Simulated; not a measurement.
Level of theory: DFT PBE, scalar-relativistic, plane waves, PAW. All cells share a 420 eV cutoff and Γ-centred k meshes spaced about 0.3 Å⁻¹ or finer (0.25 for metals, 2π included). No spin polarisation.

Relaxed forms of Sn2C3:

Cell 1. Space group R3m (No. 160), trigonal, a = 6.799 Å, c = 17.883 Å. Around Sn on a site of symmetry 3m lie 3 Sn at 2.94 Å; Sn on a site of symmetry m has 2 C at 2.21 Å and 1 Sn at 2.94 Å; around C lie 2 C at 1.40–1.41 Å and 1 Sn at 2.21 Å.

Cell 2. Space group P-3m1 (No. 164), trigonal, a = 4.240 Å, c = 14.403 Å. Around Sn on its first site lie 3 Sn at 3.09 Å; around Sn on its second site lie 6 Sn at 3.09–3.14 Å; C has 3 C at 1.41 Å.

Task: Order them by Kohn–Sham gap, widest first, and say which is lowest in energy.

Result: Gaps on the mesh: 1.13 eV for cell 1, none for cell 2. Lowest in energy is cell 2; cell 1 lies 570 meV/atom higher. The widest gap doesn't belong to the lowest form. Counting C atoms around Sn (those within 1.25 times the shortest such distance or 1.15 times the sum of covalent radii; a plus sign parts nearer from farther groups; the shortest distance is added where it is long for a bond; a slash parts the counts of unlike sites): cell 1 (R3m, 23.9 Å³/atom) has Sn 2/12 from 4.0 Å and C–C units of three or more atoms (shortest 1.40 Å); cell 2 (P-3m1, 22.4 Å³/atom) has Sn 6+6 from 4.6 Å/24 from 6.4 Å and C–C nets (shortest 1.41 Å).

Gaps are read on each cell's k mesh and can be smaller between its points; Kohn–Sham gaps at this level usually fall short of measured ones, and a small gap can close altogether. Even the lowest cell shown lies +0.15 eV/atom against the elements' standard structures at this level. Weakly bound directions are ill-defined at this level, which has no dispersion term (R3m, P-3m1), and this can change margins and order among such cells. With atoms moved at random, cell 2 came back. Cell 1 had no clear such test and can be a saddle point. Some candidate types were left out of the draw beforehand, so a known form may be missing.

Run times: of two of the runs behind this (PBE cell relaxation; inputs of 10 atoms), the shorter needed 14 min of wall time and the longer 18 min, on one thread of Intel Xeon at 2.5 GHz (Skylake/Cascade Lake). Launch command: `dft run input.yaml --threads 1 --pin off --max-ram 2560MiB --backend cpu --events-out ev --progress --plain --runs-dir out`. The hosts were shared with other jobs. The program was a development build.
